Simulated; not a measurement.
## LaAs, one cell by several methods

```
CELL_PARAMETERS angstrom
0.00000 3.40305 3.40305
3.40305 0.00000 3.40305
3.40305 3.40305 0.00000
ATOMIC_POSITIONS crystal
La 0.00000 0.00000 0.00000
As 0.25000 0.25000 0.25000
```

Atoms are numbered in the order listed.

The structure comes from a relaxation in the same program, started in the zincblende type, and has space group F-43m. Whether it is a known phase or the ground state wasn't checked.

Spin–orbit coupling is left out, though it moves levels of the heavy atoms by tenths of an eV or more.

Levels of theory: DFT, PBE, PAW with the program's default frozen-core files, scalar-relativistic; DFT, PBE, all-electron PAW with datasets made for the crystal, scalar-relativistic; DFT, PBE, all-electron LAPW, scalar-relativistic.

For PAW: a Γ-centred 10×10×10 k mesh, Fermi–Dirac smearing of 0.03 eV, cutoff 420 eV, no spin polarisation. The crystal-made all-electron datasets (AE datasets) take a cutoff of 280 eV at this cell. LAPW targets a basis error of 0.5 meV/atom. The runs share mesh, smearing and spin set-up. Plane-wave (PAW) pressures include the program's estimate of the Pulay term.

Stress and pressure are positive in compression.

Levels count from the top of the valence band.

| quantity | PAW | AE datasets | LAPW |
| --- | --- | --- | --- |
| pressure (GPa) | 0.04 | 0.05 | 0.05 |
| band gap (eV) | 1.446 | 1.445 | 1.445 |
| highest filled level at Γ (eV) | -1.151 | -1.151 | -1.151 |
| lowest empty level at Γ (eV) | 1.538 | 1.543 | 1.543 |
| highest filled level at X (eV) | -0.019 | -0.019 | -0.019 |
| lowest empty level at X (eV) | 1.523 | 1.523 | 1.522 |
| highest filled level at W (eV) | 0.000 | 0.000 | 0.000 |
| lowest empty level at W (eV) | 1.446 | 1.445 | 1.445 |

Timing: 3 timed runs behind this (inputs of 2 atoms) took 28 to 45 s of wall time each, on one thread of Arm Neoverse V2. Launch command: `dft run input.yaml --threads 1 --pin off --max-ram 2048MiB --backend cpu --events-out ev --progress --plain --runs-dir out`. The hosts were shared, so the times are rough. The program was a development build.
